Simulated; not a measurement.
input.yaml

```yaml
crystal:
  lattice:
    - [-1.6607181506, 1.6607181506, 1.6607181506]
    - [1.6607181506, -1.6607181506, 1.6607181506]
    - [1.6607181506, 1.6607181506, -1.6607181506]
  atoms:
    - { symbol: Ta, position: [0.0, 0.0, 0.0] }
hamiltonian:
  xc: pbe
  pseudopotentials:
    kind: paw_fr
    paw:
      Ta: "pseudopotentials/Ta.paw"
basis:
  ecutwfc: 420
  fft_grid_basis: typed
kpoints:
  mp_grid: { grid: [13, 13, 13], shift: [0, 0, 0] }
magnetization:
  noncollinear: true
  spin_orbit: true
scf:
  occupations: { method: fermi_dirac, width: 0.1 }
```

Output

```
Engine: dft, x86_64-unknown-linux-gnu
Pseudopotentials: kind: paw_fr
Pseudopotential: Ta, paw_fr, valence charge 13, recommended cutoff 420 eV (normal) 
Functional definition: PBE
  parameter kappa = 0.804
  parameter beta = 0.06672455060314922
  exchange = pbe_x(kappa = kappa, mu = beta*pi^2/3)
  correlation = pbe_c(beta = beta)
non-collinear run that drives no moment, with spin-orbit: no starting moment large enough to seed its density (crystal.atoms[].spin), no starting occupations that ask for one, no magnetisation constraint and no magnetic field, so the semilocal B_xc is pinned to zero
Crystal: 1 atoms, lattice volume = 18.321 Å³
Basis set: ecut = 420 eV, 369 PW (Γ)
Bands: 22, of which v1, the nominal top of the filled ones, is band 13 counted from 1 (12 counted from 0)
Symmetry: 48 space group operations + 48 with time reversal
Magnetic group: BNS 229.141 (UNI 1643), of the structure as read, at distance tolerance 2.6e-5 Å
k-points: 84 of 2197
Projection manifold: j_resolved (fully-relativistic pseudo-atomic orbitals)
Non-local potential: Ta, projectors of the file, l = 0: 3, l = 1: 4, l = 2: 4, l = 3: 2
PAW form: soft (Blöchl's): semilocal exchange-correlation on the pseudo side does not see the compensation charge
PAW one-centre angular grid: Ta, 590 points (default); XC on 64 Gauss nodes
Initial density: superposition of atomic densities (chi_scale 0.1, normalization cell)
Initial wavefunctions: pseudopotential atomic-orbital guess
Functional: x = pbe(κ = 0.804, μ = 0.2195149727645171), c = pbe(β = 0.06672455060314922)
SCF iter   1: F=—  HF=-9954.927617 eV  |F-HF|=—  |Δ(HF+E_count)|=         —  Δρ=4.15e-2  dr2=3.04e-1  dr2_m=0.00e0 (ungated)  ethr=3.10e-3  |M|=0.00e0 ∫|m|=0.00e0 μB  |m|>n=0.0e0 m-floor=0.0e0 τ_xc=0.0e0  β_m=0.30  ⟨swp⟩=6.1  Hψ=4728  notcnv=0
SCF iter   2: F=—  HF=-9954.851882 eV  |F-HF|=—  |Δ(HF+E_count)|=   7.57e-2  Δρ=2.55e-2  dr2=9.29e-2  dr2_m=0.00e0 (ungated)  ethr=2.34e-3  |M|=0.00e0 ∫|m|=0.00e0 μB  |m|>n=0.0e0 m-floor=0.0e0 τ_xc=0.0e0  β_m=0.50  ⟨swp⟩=2.0  Hψ=1504  notcnv=0  defer=186
SCF iter   3: F=—  HF=-9954.835013 eV  |F-HF|=—  |Δ(HF+E_count)|=   1.69e-2  Δρ=5.44e-3  dr2=1.91e-3  dr2_m=0.00e0 (ungated)  ethr=7.15e-4  |M|=0.00e0 ∫|m|=0.00e0 μB  |m|>n=0.0e0 m-floor=0.0e0 τ_xc=0.0e0  β_m=0.67  ⟨swp⟩=2.9  Hψ=1547  notcnv=0  defer=204
SCF iter   4: F=—  HF=-9954.836046 eV  |F-HF|=—  |Δ(HF+E_count)|=   1.03e-3  Δρ=2.81e-4  dr2=5.11e-6  dr2_m=0.00e0 (ungated)  ethr=1.47e-5  |M|=0.00e0 ∫|m|=0.00e0 μB  |m|>n=0.0e0 m-floor=0.0e0 τ_xc=0.0e0  β_m=0.68  ⟨swp⟩=1.9  Hψ=1191  notcnv=0  defer=204
SCF iter   5: F=—  HF=-9954.836052 eV  |F-HF|=—  |Δ(HF+E_count)|=   5.35e-6  Δρ=5.37e-5  dr2=9.76e-8  dr2_m=0.00e0 (ungated)  ethr=7.69e-10  |M|=0.00e0 ∫|m|=0.00e0 μB  |m|>n=0.0e0 m-floor=0.0e0 τ_xc=0.0e0  β_m=0.84  ⟨swp⟩=1.7  Hψ=2747  notcnv=0
SCF iter   6: F=-9954.836052 eV  HF=-9954.836052 eV  |F-HF|=3.04e-9  |Δ(HF+E_count)|=   6.57e-8  Δρ=8.69e-6  dr2=4.84e-9  dr2_m=0.00e0 (ungated)  ethr=7.51e-10  |M|=0.00e0 ∫|m|=0.00e0 μB  |m|>n=0.0e0 m-floor=0.0e0 τ_xc=0.0e0  ⟨swp⟩=1.0  Hψ=2677  notcnv=0
SCF 1 converged in 6 iterations: F = -9954.836052 eV  dr2 = 4.84e-9
SCF converged after 6 iterations
Magnetization: |M| = 0.0000 μB,  M = (+0.0000, +0.0000, +0.0000) μB
Absolute magnetization: 0.0000 μB (∫|m|)
  site 0: m = (+0.0000, +0.0000, +0.0000) μB, |m| = 0.0000 μB  (R = 1.19 Å)
Free energy (F): -9954.836052 eV
Harris-Foulkes:  -9954.836052 eV  (|F-HF|=3.04e-9)
Internal energy: -9954.790340 eV  (E = F + TS)
E sigma→0 (E₀):  -9954.813196 eV
Entropy (-TS):   -0.045712 eV (-45.712 meV/atom)
Fermi energy:    18.256103 eV
--- Per-component energies (eV) ---
  E_band       = -110.732990
  E_kinetic    = 365.337789
  E_local      = -557.324474  (includes V_loc(G=0)·N_el)
  E_nonlocal   = 11.411354
  E_hartree    = 192.965866
  E_xc         = -217.946880
  E_vxc        = -203.577821  (∫ρ·V_xc dr)
  E_paw        = -8416.042748  (= ΣΔE_a)
  E_vpaw       = -112.510794  (= ΣTr[D̂ρ^β])
  E_aug_tail   = 0.000132  (compensation charges beyond the density's cutoff)
  E_ewald      = -1333.191378
  E_smearing   = -0.045712  (= −TS)
  E_closure    = 0.000000  (closes the sum)
  Σ components = -9954.836052   (vs F -9954.836052, Δ=0.00e0)
```

Time and hardware: the run behind this took 4.7 s on one thread (processor not recorded). The program was a development build.
